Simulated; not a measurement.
# GeSe: a single-point run

The task is a single-point run on GeSe. The structure is shown as the input types it. The cell is built on a prototype (rocksalt) and needn't be the phase found in nature.

Computed with an electronic-structure code (density functional or hybrid calculation with the settings of its input, plane waves (as first typed), unless a step's input says otherwise).

5 further runs of the same task are left out: 1 for a known fault of the program, 4 that didn't finish.

**1. Starting point**

It takes space group Fm-3m (No. 225, cubic). The conventional cell has a = 5.622 Å, b = 5.622 Å, c = 5.622 Å, α = 90.00°, β = 90.00°, γ = 90.00°. Ge (site symmetry m-3m) has 6 Se at 2.81 Å as nearest neighbours. Se (site symmetry m-3m) has 6 Ge at 2.81 Å as nearest neighbours.

Coordinates:

```
CELL_PARAMETERS angstrom
0.00000 2.81089 2.81089
2.81089 0.00000 2.81089
2.81089 2.81089 0.00000
ATOMIC_POSITIONS crystal
Ge 0.00000 0.00000 0.00000
Se 0.50000 0.50000 0.50000
```

**2. Input and run**

Contents of input.yaml:

```yaml
crystal:
  lattice:
    - [0.0, 2.8108905636, 2.8108905636]
    - [2.8108905636, 0.0, 2.8108905636]
    - [2.8108905636, 2.8108905636, 0.0]
  atoms:
    - { symbol: Ge, position: [0.0, 0.0, 0.0] }
    - { symbol: Se, position: [0.5, 0.5, 0.5] }
kpoints:
  mp_grid: { grid: [6, 6, 6] }
hamiltonian:
  xc: pbesol
scf:
  occupations: { method: fermi_dirac, width: 0.02 }
  n_extra_bands: 4
  max_iter: 77
output:
  forces: true
  stress: true
  eigenvalues: true
basis:
  ecutwfc: 40
```

The run is started by

```
$ dft run input.yaml --threads 4 --pin off --max-ram 3686MiB --backend cpu --events-out ev --progress --plain --runs-dir out
```

What it wrote, cut to the lines that bear on the results:

```text
Warning: basis.ecutwfc = 40 eV is below the records' recommended 420 eV, and the density's cutoff is lower with it unless basis.ecutrho_ratio is high enough to keep the records' density cutoff: compare with a run at a higher cutoff
Warning: RAYON_NUM_THREADS=4 ignored (pool sized by the plan → 4); use --threads N
scf.n_extra_bands = 4 over 15 filled bands (N_el = 30.0): the run solves 19 bands
[...]
Pseudopotentials: kind: paw
Pseudopotential: Ge, paw, valence charge 14, recommended cutoff 420 eV (normal), Ge.paw
Pseudopotential: Se, paw, valence charge 16, recommended cutoff 420 eV (normal), Se.paw
Functional definition: PBEsol
[...]
Crystal: 2 atoms, lattice volume = 44.418 Å³
Basis set: ecut = 40 eV, 27 PW (Γ), exchange–correlation on 18×18×18 points (8 copies of the dense FFT grid, shifted against one another)
Bands: 19, of which v1, the nominal top of the filled ones, is band 15 counted from 1 (14 counted from 0)
Symmetry: 48 space group operations
Space group: Fm-3m (ITA 225), of the structure as read, at distance tolerance 3.5e-5 Å
k-points: 16 of 216
[...]
SCF iter   1: F=—  HF=-8643.129201 eV  |F-HF|=—  |Δ(HF+E_count)|=         —  Δρ=2.34e0  dr2=1.85e3  ethr=1.77e-3  ⟨swp⟩=1.0  Hψ=403  notcnv=0
[...]
SCF iter  10: F=-6763.493017 eV  HF=-6763.493017 eV  |F-HF|=9.49e-9  |Δ(HF+E_count)|=   8.18e-8  Δρ=5.33e-6  dr2=1.67e-8  ethr=3.33e-10  ⟨swp⟩=2.6  Hψ=694  notcnv=0
[...]
SCF converged after 10 iterations
Free energy (F): -6763.493017 eV
[...]
E sigma→0 (E₀):  -6763.491439 eV
Entropy (-TS):   -0.003157 eV (-1.578 meV/atom)
Fermi energy:    25.372412 eV
[...]
--- Forces (eV/Å), atoms counted from 1 ---
  atom   1  Ge    -0.00000000     0.00000000    -0.00000000
  atom   2  Se     0.00000000    -0.00000000    -0.00000000
[...]
--- Stress (GPa, compression-positive) ---
    -4836.143291       0.000000      -0.000000
       -0.000000   -4836.143291       0.000000
        0.000000       0.000000   -4836.143291
  P = ⅓ Tr σ = -4836.1433 GPa (-48361.433 kbar)
--- Band table (eV; the first three rows and the last of 16) ---
  k-point 0: bands = ["-68.9727", "-42.1847", "-12.1088", "-12.1088", "-12.1088", "-6.8851", "-6.8851", "-6.8851", "1.7640", "1.7640", "1.7640", "6.6349", "6.6349", "15.9445", "25.3865", "25.3865", "25.3865", "34.9338", "36.5401"]
[...]
```

Run time: 0.86 s. Hardware: 4 threads of an x86-64 CPU, shared host; peak memory 0.29 GiB.

**3. Can this be trusted?**

The run converged and reported no error, with warnings (cutoff below recommended). It gives a pressure of -4836 GPa, which is large.

The suspect setting: basis.ecutwfc is 40. The cutoff lies far under what these potentials need. The potentials' recommended cutoff is 420 eV.

To check: delete basis.ecutwfc (the default then holds).

**4. A check with that setting changed**

Other changes include scf.max_iter, output requests.

input.yaml, as its differences from that of step 2:

```diff
@@ -15,3 +15,2 @@
   n_extra_bands: 4
-  max_iter: 77
 output:
@@ -20,3 +19,5 @@
   eigenvalues: true
-basis:
-  ecutwfc: 40
+  write_density: true
+  write_potential: true
+  elf: true
+  volumetric_format: npy
```

The run is started by

```
$ dft run input.yaml --threads 4 --pin off --max-ram 3686MiB --backend cpu --events-out ev --progress --plain --runs-dir out
```

Excerpt of the output:

```text
[...]
Basis set: ecut = 420 eV, 893 PW (Γ), exchange–correlation on 54×54×54 points (8 copies of the dense FFT grid, shifted against one another)
[...]
k-points: 16 of 216
[...]
SCF iter   1: F=—  HF=-9678.184728 eV  |F-HF|=—  |Δ(HF+E_count)|=         —  Δρ=1.60e-3  dr2=1.19e-3  ethr=1.77e-3  ⟨swp⟩=6.1  Hψ=1341  notcnv=0
preconditioner: auto → none  [insulator: Δε(μ)=0.195 eV  Ē_g=10.090 eV  σ=0.020 eV  W_gap=0.99  n_scr=14 (ndim 8)  ℏωp=17.6 eV  f_vac=0.008  D(μ)=0.03/eV (n_scr^D=0)  ε∞_Penn≈4.0]
SCF iter   2: F=—  HF=-9678.183981 eV  |F-HF|=—  |Δ(HF+E_count)|=   7.46e-4  Δρ=7.68e-4  dr2=2.30e-4  ethr=3.96e-6  ⟨swp⟩=2.9  Hψ=723  notcnv=0
[...]
SCF iter   5: F=—  HF=-9678.184028 eV  |F-HF|=—  |Δ(HF+E_count)|=   3.64e-6  Δρ=2.41e-5  dr2=1.77e-7  ethr=8.10e-9  ⟨swp⟩=2.0  Hψ=544  notcnv=0
SCF iter   6: F=-9678.184028 eV  HF=-9678.184028 eV  |F-HF|=5.40e-9  |Δ(HF+E_count)|=   2.21e-7  Δρ=2.58e-6  dr2=2.16e-9  ethr=3.33e-10  ⟨swp⟩=7.8  Hψ=2019  notcnv=0
[...]
SCF converged after 6 iterations
Free energy (F): -9678.184028 eV
[...]
E sigma→0 (E₀):  -9678.183991 eV
[...]
Fermi energy:    9.550991 eV
[...]
  P = ⅓ Tr σ = -2.2511 GPa (-22.511 kbar)
[...]
```

Wall time 1.6 s (4 threads of an x86-64 CPU, shared host); peak memory 0.35 GiB.

The maps below are laid out on this run's own conventional cell (a, b, c = 5.622, 5.622, 5.622 Å).

Density in a lattice plane of the grid's cell (edges 5.62 and 5.62 Å, at 0.000 of the third edge), which holds Ge and Se.

Ten even steps from ' ' (0.05 e/Å³) to '@' (56.22 e/Å³):
```
==::                  ::==::                  ::
                                                
                                                
                                                
                                                
                                                
                                                
                                                
==::                  ::==::                  ::
%%==..              ..++@@++..              ..==
==::                  ::==::                  ::
                                                
                                                
                                                
                                                
                                                
                                                
                                                
==::                  ::==::                  ::
@@++..              ..==%%==..              ..++
```
Columns run along the first of these edges and rows up along the second, over one cell in 24 and 20 even steps from the bottom left corner. Atoms in the plane (fractional): Ge at (0.00, 0.00), Ge at (0.50, 0.50), Se at (0.00, 0.50), Se at (0.50, 0.00).

ELF in the same plane.

Ten even steps from ' ' (0.03) to '@' (0.79):
```
    ::==++==++##@@@@##==--==##@@@@##++==++==::  
::--==++======**%%@@@@%%%%%%@@@@%%**======++==--
++++++==--::::==##%%@@@@@@@@@@%%##==::::--==++++
++====--::....::==**##%%%%%%##**==::....::--====
**++==--..      ..--==++**++==--..      ..--==++
%%%%##**==::....::--====++====--::....::==**##%%
@@@@@@%%##==::::--==++++++++++==--::::==##%%@@@@
%%%%@@@@%%**======++==--::--==++======**%%@@@@%%
--==##@@@@##++==++==::      ::==++==++##@@@@##==
  ::**@@@@%%**++++==..  ==  ..==++++**%%@@@@**::
--==##@@@@##++==++==::      ::==++==++##@@@@##==
%%%%@@@@%%**======++==--::--==++======**%%@@@@%%
@@@@@@%%##==::::--==++++++++++==--::::==##%%@@@@
%%%%##**==::....::--====++====--::....::==**##%%
**++==--..      ..--==++**++==--..      ..--==++
++====--::....::==**##%%%%%%##**==::....::--====
++++++==--::::==##%%@@@@@@@@@@%%##==::::--==++++
::--==++======**%%@@@@%%%%%%@@@@%%**======++==--
    ::==++==++##@@@@##==--==##@@@@##++==++==::  
==  ..==++++**%%@@@@**::  ::**@@@@%%**++++==..  
```
Columns run along the first of these edges and rows up along the second, over one cell in 24 and 20 even steps from the bottom left corner. Atoms in the plane (fractional): Ge at (0.00, 0.00), Ge at (0.50, 0.50), Se at (0.00, 0.50), Se at (0.50, 0.00).

Both are smooth fields of the valence electrons: close to the nuclei they are not physical.

The highest ELF values outside the cores: 0.80 in the shell around Se, 0.8 Å from Se.

| run | ending | energy change | pressure (GPa) | gap (eV) | force (eV/Å) | cycles | time |
| --- | --- | --- | --- | --- | --- | --- | --- |
| first try | converged | +1457.35 eV/atom | -4836.1 | 0.00 | 0.00 | 10 | 0.86 s |
| second try | converged | 0 | -2.3 | 0.19 | 0.00 | 6 | 1.6 s |

**5. Summary of results**

```
                           quantity                     value
                          first try  converged, 10 SCF cycles
                 fault in the input        cutoff far too low
                         second try   converged, 6 SCF cycles
energy (zero set by the potentials)             -9678.1840 eV
                           pressure                 -2.25 GPa
                    gap on the mesh                   0.19 eV
                      largest force                0.000 eV/Å
```

**Reading.** Both runs converge, but the first lies +1457.35 eV/atom from the second; on mending, the pressure goes from -4836.1 to -2.3 GPa, a gap of 0.19 eV opens on the mesh. The second, on usual settings, is the one to trust of the two, though its own convergence isn't tested here.
